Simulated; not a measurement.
# Energy ranking of TiAl₃F structures

These are results of DFT PBE, scalar-relativistic, plane waves, PAW, not measurements. All cells share a 420 eV cutoff and Γ-centred k meshes spaced at most about 0.3 Å⁻¹ (about 0.25 or finer for metals, 2π included). Spin is collinear in cells that carry moments; the others ran without spin or lost their moments.

Formation energies are uncorrected and refer to the elements' standard structures at the same level (F₂ as a molecule).

These are static total energies at zero pressure. Larger cells and other orderings weren't all tried, so the list isn't exhaustive. Another magnetic order may lie lower.

Invented guesses were relaxed alike, and ends that match in structure, energy and magnetic state were merged. ΔE counts from the first row. Coordination counts Al or Ti atoms around F (for each partner element, those within 1.25 times its shortest distance or 1.15 times the sum of covalent radii, where it is the nearest in units of that sum or under 1.3; the shortest distance is added where it is long for a bond). The ends were matched against large subsets of the Crystallography Open Database and the Materials Project, so a missing match doesn't prove that a structure is unreported.

| # | reached from | type and space group | atoms | Å³/atom | coordination | ΔE (meV/atom) | gap on mesh (eV) | moments | in databases |
| --- | --- | --- | --- | --- | --- | --- | --- | --- | --- |
| 1 | random cell | P6/mmm (No. 191) | 5 | 20.6 | F 2 | 0 | 0.00 | none | no match |
| 2 | LuBRh3 type (Pm-3m) | antiperovskite, Pm-3m (No. 221) | 5 | 15.3 | F 6 from 2.1 Å | 114 | 0.00 | none | no match |
| 3 | random cell | Cmmm (No. 65) | 5 | 23.0 | F 4 | 516 | 0.00 | none | no match |
| 4 | random cell | P4/mmm (No. 123) | 5 | 18.4 | F 4 | 659 | 0.00 | none | no match |
| 5 | random cell | antiperovskite, Pm-3m (No. 221) | 5 | 27.3 | F 12 from 3.6 Å | 1149 | 0.00 | parallel, 1.5 μB | no match |

The lowest: Space group P6/mmm (No. 191), hexagonal, a = 5.555 Å, c = 3.854 Å. Ti has 2 F at 1.93 Å and 6 Al at 2.78 Å; Al is surrounded by 4 Al at 2.78 Å and 2 Ti at 2.78 Å; F has 2 Ti at 1.93 Å. Its energy over the elements is −0.56 eV/atom. It lies below the elements, which doesn't yet make it stable against other compounds or structures. An observed structure of this formula, if there is one, may be missing.

```xyz
5
Lattice="5.5551 0.0000 0.0000 -2.7775 4.8108 0.0000 0.0000 0.0000 3.8535" Properties=species:S:1:pos:R:3 pbc="T T T"
Ti    0.0000    0.0000    0.0000
Al    2.7775    0.0000    0.0000
Al   -1.3888    2.4054    0.0000
Al    1.3888    2.4054    0.0000
F     0.0000    0.0000    1.9268
```

The second: Space group Pm-3m (No. 221), cubic, a = 4.250 Å. Ti is surrounded by 12 Al at 3.00 Å; Al has 2 F at 2.12 Å, 4 Ti at 3.00 Å and 8 Al at 3.00 Å; F has 6 Al at 2.12 Å. Counting Al or Ti atoms around F, the first has F 2 and the second has F 6 from 2.1 Å. Cells relaxed within their symmetry can be saddle points. Some structure types and database cells were kept out of the candidates from the start, so a known form may be missing.
